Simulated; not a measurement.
input.yaml

```yaml
crystal:
  lattice:
    - [2.3130519262, 0.0, 0.0]
    - [-1.1565259631, 2.0031617284, 0.0]
    - [0.0, 0.0, 7.3664580736]
  atoms:
    - { symbol: Be, position: [1.0, 1.0, 1.0] }
    - { symbol: Be, position: [0.0, 1.0, 0.5] }
    - { symbol: Be, position: [0.3333333333, 0.6666666667, 0.25] }
    - { symbol: Be, position: [0.6666666667, 0.3333333333, 0.75] }
hamiltonian:
  xc: r2scan
  pseudopotentials:
    kind: paw
    paw:
      Be: "pseudopotentials/Be.paw"
basis:
  ecutwfc: 500
  fft_grid_basis: typed
kpoints:
  mp_grid: { grid: [18, 18, 5], shift: [0, 0, 0] }
magnetization:
  spin_polarized: false
scf:
  occupations: { method: fermi_dirac, width: 0.1 }
  lower_state_search: "off"
output:
  stress: true
```

and its output:

```
Engine: dft, x86_64-unknown-linux-gnu
Pseudopotentials: kind: paw
Pseudopotential: Be, paw, valence charge 2, recommended cutoff 500 eV (meta_gga) 
Functional definition: r2SCAN
  parameter k0 = 0.174
  parameter k1 = 0.065
  parameter a1 = 4.9479
  exchange = r2scan_x(k0 = k0, k1 = k1, a1 = a1)
  correlation = r2scan_c
Crystal: 4 atoms, lattice volume = 34.132 Å³
Basis set: ecut = 500 eV, 885 PW (Γ), exchange–correlation on 72×72×216 points (64 copies of the dense FFT grid, shifted against one another)
Bands: 8, of which v1, the nominal top of the filled ones, is band 4 counted from 1 (3 counted from 0)
Symmetry: 24 space group operations
Space group: P63/mmc (ITA 194), of the structure as read, at distance tolerance 3.2e-5 Å
k-points: 111 of 1620
Non-local potential: Be, projectors of the file, l = 0: 2, l = 1: 2, l = 2: 1
PAW form: soft (Blöchl's): semilocal exchange-correlation on the pseudo side does not see the compensation charge
PAW frozen core: Be, regenerated for the run's functional (the file was generated under x = pbe(κ = 0.804, μ = 0.2195149727645171), c = pbe(β = 0.06672455060314922))
PAW one-centre angular grid: Be, 302 points (default); XC on 255 of its mesh's 2635 points in the sphere
Initial density: superposition of atomic densities (neutral atoms: chi_scale 0, normalization atom), corrected by the library's trained network
Initial wavefunctions: pseudopotential atomic-orbital guess
Functional: x = r2scan, c = r2scan; τ floored in thin density (d = 2e-4 eV/Å³)
SCF iter   1: F=-373.143874 eV  HF=-373.123064 eV  |F-HF|=2.08e-2  |Δ(HF+E_count)|=         —  Δρ=3.69e-3  dr2=3.98e-3  dr2_τ=9.82e-2  ethr=1.77e-3  ⟨swp⟩=5.6  Hψ=6703  notcnv=0
SCF iter   2: F=-373.147101 eV  HF=-373.147667 eV  |F-HF|=5.66e-4  |Δ(HF+E_count)|=   2.46e-2  Δρ=3.27e-3  dr2=3.04e-3  dr2_τ=9.48e-6  ethr=4.97e-5  ⟨swp⟩=2.0  Hψ=2664  notcnv=0
SCF iter   3: F=-373.147224 eV  HF=-373.147290 eV  |F-HF|=6.63e-5  |Δ(HF+E_count)|=   3.78e-4  Δρ=7.22e-4  dr2=1.73e-4  dr2_τ=2.48e-5  ethr=3.80e-5  ⟨swp⟩=1.0  Hψ=888  notcnv=0
SCF iter   4: F=-373.147245 eV  HF=-373.147267 eV  |F-HF|=2.17e-5  |Δ(HF+E_count)|=   2.29e-5  Δρ=7.04e-4  dr2=1.33e-4  dr2_τ=4.79e-6  ethr=2.16e-6  ⟨swp⟩=2.1  Hψ=1224  notcnv=0
SCF iter   5: F=-373.147247 eV  HF=-373.147248 eV  |F-HF|=7.26e-7  |Δ(HF+E_count)|=   1.88e-5  Δρ=1.01e-4  dr2=3.10e-6  dr2_τ=4.69e-8  ethr=1.66e-6  ⟨swp⟩=1.0  Hψ=888  notcnv=0
SCF iter   6: F=-373.147248 eV  HF=-373.147248 eV  |F-HF|=1.99e-7  |Δ(HF+E_count)|=   3.25e-7  Δρ=7.17e-5  dr2=1.40e-6  dr2_τ=2.42e-8  ethr=3.87e-8  ⟨swp⟩=1.6  Hψ=1116  notcnv=0
SCF iter   7: F=-373.147248 eV  HF=-373.147248 eV  |F-HF|=7.42e-8  |Δ(HF+E_count)|=   1.06e-7  Δρ=4.45e-5  dr2=5.36e-7  dr2_τ=2.13e-9  ethr=1.75e-8  ⟨swp⟩=1.0  Hψ=888  notcnv=0
SCF iter   8: F=-373.147248 eV  HF=-373.147248 eV  |F-HF|=4.45e-9  |Δ(HF+E_count)|=   6.00e-8  Δρ=1.08e-5  dr2=3.15e-8  dr2_τ=8.09e-11  ethr=1.25e-9  ⟨swp⟩=3.0  Hψ=2962  notcnv=0
SCF 1 converged in 8 iterations: F = -373.147248 eV  dr2 = 3.15e-8
SCF converged after 8 iterations
Free energy (F): -373.147248 eV
Harris-Foulkes:  -373.147248 eV  (|F-HF|=4.45e-9)
Internal energy: -373.136425 eV  (E = F + TS)
E sigma→0 (E₀):  -373.141837 eV
Entropy (-TS):   -0.010822 eV (-2.706 meV/atom)
Fermi energy:    7.760662 eV
--- Per-component energies (eV) ---
  E_band       = 18.779537
  E_kinetic    = 79.792803
  E_local      = 11.543223  (includes V_loc(G=0)·N_el)
  E_nonlocal   = 16.051972
  E_hartree    = 0.136481
  E_xc         = -74.460961
  E_vxc        = -87.319937  (∫ρ·V_xc dr)
  E_paw        = -243.347309  (= ΣΔE_a)
  E_vpaw       = -5.009572  (= ΣTr[D̂ρ^β])
  E_aug_tail   = -0.000001  (compensation charges beyond the density's cutoff)
  E_vtau       = 3.448057  (kinetic-family band-sum trace: ∫τ·v_τ [+ j·A + Jᵃ·Aᵃ] dr)
  E_ewald      = -162.804525
  E_core_change = -0.048108  (= ΣΔE_core)
  E_smearing   = -0.010822  (= −TS)
  E_closure    = 0.000000  (closes the sum)
  Σ components = -373.147248   (vs F -373.147248, Δ=0.00e0)
--- Stress (GPa, compression-positive) ---
       -8.390786      -0.000000       0.000000
        0.000000      -8.390786       0.000000
        0.000000       0.000000      -8.414368
  P = ⅓ Tr σ = -8.3986 GPa (-83.986 kbar)
```

Launched by

```sh
dft run input.yaml --threads 1 --pin off --max-ram 3584MiB --backend cpu --events-out ev --progress --plain --runs-dir out
```

On 1 thread of Intel(R) Xeon(R) Platinum 8259CL CPU @ 2.50GHz (Skylake/Cascade Lake) (shared host) this took about 6.1 s of wall time and 6 s of CPU time.
